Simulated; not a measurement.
# YbPdAs: the cost of one run

Method: DFT PBE+U (U_eff = 6 eV on Yb 4f), scalar-relativistic, plane waves, PAW.

These runs use a low cutoff (300 eV) and a coarse mesh on purpose, to show what cheap settings give: their numbers aren't properties of the material.

**1. Starting point**

The structure is hexagonal, space group P-62m (No. 189). The conventional cell has a = 6.963 Å, b = 6.963 Å, c = 3.917 Å, α = 90.00°, β = 90.00°, γ = 120.00°. Around Yb (site symmetry m2m) lie 5 As at 2.86 to 2.93 Å and 6 Pd at 3.06 to 3.21 Å. As (site symmetry -6) is surrounded by 3 Pd at 2.70 Å and 6 Yb at 2.86 Å. As (site symmetry -62m) is surrounded by 6 Pd at 2.58 Å and 3 Yb at 2.93 Å. Pd (site symmetry m2m) has 4 As at 2.58 to 2.70 Å and 2 Pd at 2.91 Å as nearest neighbours.

As a file:

```
Yb As Pd
1.0
     6.96300    0.00000    0.00000
    -3.48150    6.03013    0.00000
     0.00000    0.00000    3.91700
Yb As Pd
3 3 3
Direct
  0.00000 0.57877 0.50000
  0.42123 0.42123 0.50000
  0.57877 0.00000 0.50000
  0.66667 0.33333 0.00000
  0.33333 0.66667 0.00000
  0.00000 0.00000 0.50000
  0.24142 0.00000 0.00000
  0.75858 0.75858 0.00000
  0.00000 0.24142 0.00000
```


**2. Seeding the open shells on a coarse mesh**

Input file input.yaml:

```yaml
crystal:
  lattice:
    - [6.963, 0.0, 0.0]
    - [-3.4815, 6.03013489, 0.0]
    - [0.0, 0.0, 3.917]
  atoms:
    - { symbol: Yb, position: [0.0, 0.578766, 0.5], spin: 1.0 }
    - { symbol: Yb, position: [0.421234, 0.421234, 0.5], spin: 1.0 }
    - { symbol: Yb, position: [0.578766, 0.0, 0.5], spin: 1.0 }
    - { symbol: As, position: [0.66666667, 0.33333333, 0.0] }
    - { symbol: As, position: [0.33333333, 0.66666667, 0.0] }
    - { symbol: As, position: [0.0, 0.0, 0.5] }
    - { symbol: Pd, position: [0.24142, 0.0, 0.0], spin: 1.0 }
    - { symbol: Pd, position: [0.75858, 0.75858, 0.0], spin: 1.0 }
    - { symbol: Pd, position: [0.0, 0.24142, 0.0], spin: 1.0 }
basis:
  ecutwfc: 300
  ecutrho_ratio: 4
kpoints:
  mp_grid: { grid: [3, 3, 4] }
hamiltonian:
  xc: pbe
  hubbard: { sites: [{ species: Yb, l: f, u_eff: 6.0 }] }
scf:
  occupations: { method: gaussian, width: 0.05 }
output:
  forces: true
  stress: true
  eigenvalues: true
  populations: true
  hubbard: { sites: [{ species: Yb, l: f }] }
magnetization:
  spin_polarized: true
```

Launch:

```sh
$ dft run input.yaml --threads 4 --pin off --max-ram 10240MiB --backend cpu --events-out ev --progress --plain --runs-dir out
```

Q: Estimate wall time and peak memory on 4 threads of Arm Neoverse V2, shared host.

About 1.7 min, with a peak of 0.7 GiB.
